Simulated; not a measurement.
## AsPb: from a trial structure to a relaxed crystal

Theory: DFT PBE, scalar-relativistic, plane waves, PAW. Cutoff 420 eV, Γ-centred k mesh, Gaussian smearing, no spin polarisation in the final step.

The start puts AsPb on the MnP structure type (Pnma, No. 62), with As in place of Mn, Pb in place of P, at a guessed volume.

```xyz
8
Lattice="6.5050 0.0000 0.0000 0.0000 3.9240 0.0000 0.0000 0.0000 7.3162" Properties=species:S:1:pos:R:3 pbc="T T T"
As    6.4725    2.9430    1.4632
As    0.0325    0.9810    5.8530
As    3.2850    0.9810    5.1214
As    3.2200    2.9430    2.1949
Pb    5.2690    2.9430    4.1703
Pb    1.2359    0.9810    3.1460
Pb    4.4884    0.9810    0.5121
Pb    2.0165    2.9430    6.8041
```

Cell and atoms relax at zero pressure; the relaxation can't lower the symmetry of the start. After a coarse first stage the cell is made exact in the group found at 0.06 Å.

Formation energies are uncorrected and refer to the elements' standard structures at the same level.

**Question.** Which crystal results?

**Answer.** It ends in P6_3/mmc (No. 194). The result has the nickel arsenide (As on Ni sites) structure. Conventional cell: a = 4.788 Å, c = 5.851 Å. Around As lie 2 As at 2.93 Å and 6 Pb at 3.13 Å; Pb is coordinated by 6 As at 3.13 Å.

```cif
data_structure
_symmetry_space_group_name_H-M 'P6_3/mmc'
_symmetry_Int_Tables_number 194
_cell_length_a 4.7881
_cell_length_b 4.7881
_cell_length_c 5.8507
_cell_angle_alpha 90.000
_cell_angle_beta 90.000
_cell_angle_gamma 120.000
_cell_volume 116.16
loop_
_atom_site_label
_atom_site_type_symbol
_atom_site_symmetry_multiplicity
_atom_site_Wyckoff_symbol
_atom_site_fract_x
_atom_site_fract_y
_atom_site_fract_z
_atom_site_occupancy
As1 As 2 a 0.00000 0.00000 0.00000 1
Pb1 Pb 2 d 0.66667 0.33333 0.25000 1
```

**Question.** What are its volume, energy, density and gap?

**Answer.** The volume per atom is 29.04 Å³. The density is 8.07 g/cm³. The energy over the elements is 0.06 eV/atom. The gap on the 6×8×6 mesh is 0 eV (a metal).

The final run used a 6×8×6 mesh on its 8-atom cell and 0.10 eV smearing. The k mesh leaves about 4 meV/atom of noise in metals. Spin–orbit coupling is left out. A structure relaxed within its symmetry needn't be a true minimum. The steps took roughly 11 core-minutes in all.